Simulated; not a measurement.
Level of theory: DFT PBE, scalar-relativistic, plane waves, PAW. All cells share a 420 eV cutoff and Γ-centred k meshes spaced at most about 0.3 Å⁻¹ (about 0.25 or finer for metals, 2π included). No spin polarisation.

Each guess is relaxed in cell and atoms at zero pressure, on a coarse mesh first where it starts far from rest and then on a converged one. The steps can't lower the symmetry of the start, but it can rise. Energies are static (0 K, no zero-point motion).

Two unrelaxed guesses for Ge2Sb2Te:

A.

```
Ge Sb Te
1.0
     8.10104    0.00000    0.00000
     0.00000    8.10104    0.00000
     0.00000    0.00000    4.27477
Ge Sb Te
4 4 2
Direct
  0.36986 0.13014 0.00000
  0.13014 0.63014 0.00000
  0.86986 0.36986 0.00000
  0.63014 0.86986 0.00000
  0.67300 0.17300 0.50000
  0.32700 0.82700 0.50000
  0.82700 0.67300 0.50000
  0.17300 0.32700 0.50000
  0.50000 0.50000 0.00000
  0.00000 0.00000 0.00000
```

B.

```
Ge Sb Te
1.0
     0.00000    3.06195    6.74960
     3.02858    0.00000    6.74960
     3.02858    3.06195    0.00000
Ge Sb Te
2 2 1
Direct
  0.36120 0.36120 0.63880
  0.63880 0.63880 0.36120
  0.75000 0.75000 0.75000
  0.25000 0.25000 0.25000
  0.00000 0.00000 0.00000
```

Task: Do they relax into the same structure? If not, which is lower?

Result: No. B ends lower, by 18 meV/atom. A: P4/mbm at 28.1 Å³/atom → P4/mbm at 24.9 Å³/atom; B: Fmmm at 25.0 Å³/atom → I4/mmm at 26.9 Å³/atom. Counting all near atoms (for each partner element, those within 1.25 times its shortest distance or 1.15 times the sum of covalent radii, where it is the nearest in units of that sum or under 1.3; a plus sign parts groups by distance over the sum of covalent radii; the shortest distance is added where it exceeds 1.18 times the sum of covalent radii), the end of A has Ge 8, Sb 9, Te 4 from 3.1 Å and the end of B has Ge 9, Sb 4+4, Te 8 from 3.3 Å. The end of B holds Sb–Sb nets (shortest 2.99 Å); in the end of A the shortest Sb–Sb distance is 3.52 Å. End of A. Conventional cell: a = 8.276 Å, c = 3.628 Å. Around Ge lie 6 Sb at 2.95–3.08 Å, 2 Te at 3.15 Å and 3 Ge at 3.52–3.63 Å; Sb is surrounded by 6 Ge at 2.95–3.08 Å, 3 Sb at 3.52–3.63 Å and 4 Te at 3.63 Å; Te has 4 Ge at 3.15 Å, 2 Te at 3.63 Å and 8 Sb at 3.63 Å. End of B. Conventional cell: a = 4.232 Å, c = 15.024 Å. Around Ge lie 1 Ge at 2.71 Å, 4 Sb at 3.20 Å and 4 Te at 3.29 Å; around Sb lie 4 Sb at 2.99 Å and 4 Ge at 3.20 Å; around Te lie 8 Ge at 3.29 Å.

Ends held by symmetry can be saddle points. Neither end is the lowest form computed: that has space group Cmc2_1 (No. 36) and lies 182 meV/atom below the better end. Even the lowest of the cells shown lies +0.25 eV/atom against the elements. The k mesh leaves some 4 meV/atom of noise in the energy of each metallic cell. These runs have no spin–orbit coupling, which can matter for Sb and Te. Some candidate types were left out of the draw beforehand, so a known form may be missing.
